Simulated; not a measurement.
**PtSb (zincblende structure)**

The computed numbers are results of r²SCAN, scalar-relativistic (no spin polarisation) in a plane-wave PAW code at 500 eV, Γ-centred 10×10×10 mesh, 0.05 eV Gaussian smearing; PAW files: the program's generated set soft_2.

```
CELL_PARAMETERS angstrom
0.00000 2.97448 2.97448
2.97448 0.00000 2.97448
2.97448 2.97448 0.00000
ATOMIC_POSITIONS crystal
Pt 0.00000 0.00000 0.00000
Sb 0.25000 0.25000 0.25000
```

This is a trial structure; measured cells of the compound in the Crystallography Open Database are in space group P63/mmc.

**Question.** Which orbitals carry the states at the Fermi level, and how many states are there?

**Answer.** Within 0.1 eV of it: Sb 5p 60 %, Pt 5d 33 % (shares among the projected shells; no valence p shell of Pt is among them). The density of states at the Fermi level is about 1.4 states/eV per cell, averaged over 0.3 eV.

Density of states (tetrahedra, averaged over 0.3 eV; states/eV per cell of 2 atoms; energy in eV from the Fermi level; projections on Löwdin-orthogonalised atomic orbitals, summed over sites):

```tsv
E	total	Pt 5d	Sb 5p	Pt 6s	Sb 5s	Pt 5s
-5.80	0.5	0.2	0.2	0.1	0.0	0.0
-5.50	1.5	0.6	0.6	0.2	0.0	0.0
-5.20	4.5	1.5	2.1	0.7	0.1	0.0
-4.90	0.7	0.5	0.2	0.0	0.0	0.0
-4.60	6.6	4.6	1.8	0.1	0.0	0.0
-4.30	3.4	2.4	0.9	0.1	0.0	0.0
-4.00	2.6	1.9	0.6	0.1	0.0	0.0
-3.70	0.2	0.1	0.0	0.0	0.0	0.0
-3.40	4.3	4.2	0.1	0.1	0.0	0.0
-3.10	9.0	8.6	0.1	0.2	0.0	0.0
-2.80	0.1	0.1	0.0	0.0	0.0	0.0
-2.50	0.9	0.7	0.1	0.0	0.1	0.0
-2.20	1.8	1.2	0.3	0.1	0.2	0.0
-1.90	1.2	0.8	0.2	0.1	0.1	0.0
-1.60	0.7	0.3	0.2	0.0	0.1	0.0
-1.30	0.9	0.4	0.4	0.0	0.1	0.0
-1.00	1.0	0.4	0.5	0.0	0.1	0.0
-0.70	1.0	0.4	0.5	0.0	0.1	0.0
-0.40	1.1	0.4	0.6	0.0	0.1	0.0
-0.10	1.4	0.4	0.8	0.0	0.1	0.0
0.20	1.3	0.4	0.8	0.0	0.1	0.0
0.50	1.3	0.4	0.7	0.0	0.1	0.0
0.80	1.2	0.3	0.7	0.0	0.0	0.0
1.10	1.1	0.3	0.7	0.0	0.0	0.0
1.40	1.1	0.3	0.7	0.0	0.0	0.0
1.70	1.0	0.2	0.7	0.0	0.0	0.0
2.00	0.8	0.2	0.5	0.0	0.0	0.0
2.30	0.6	0.1	0.4	0.0	0.0	0.0
2.60	0.4	0.1	0.3	0.0	0.0	0.0
2.90	0.3	0.1	0.2	0.0	0.0	0.0
3.20	0.3	0.1	0.2	0.0	0.0	0.0
3.50	0.2	0.0	0.1	0.0	0.0	0.0
3.80	0.1	0.0	0.1	0.0	0.0	0.0
4.10	0.0	0.0	0.0	0.0	0.0	0.0
4.40	0.1	0.0	0.0	0.0	0.0	0.0
4.70	0.4	0.0	0.1	0.1	0.0	0.0
5.00	0.9	0.0	0.2	0.2	0.1	0.0
```

With 33 valence electrons in the calculation's cell and no magnetic order, the bands, two electrons each, can't all be full or empty: band theory demands a metal. (Only strong correlation, outside this picture, could make a Mott insulator of it.)

Scalar-relativistic only: spin–orbit splittings of the heavy atoms' levels are missing. Spin polarisation wasn't tried.

Timing: the r2SCAN single point behind this (2 atoms in its input) took 31 s on 2 threads of Arm Neoverse V2, with a peak memory of 0.51 GiB. The command was `dft run input.yaml --threads 2 --pin off --max-ram 2662MiB --backend cpu --events-out ev --progress --plain --runs-dir out`. The host was shared, so the time is rough. The program was a development build.
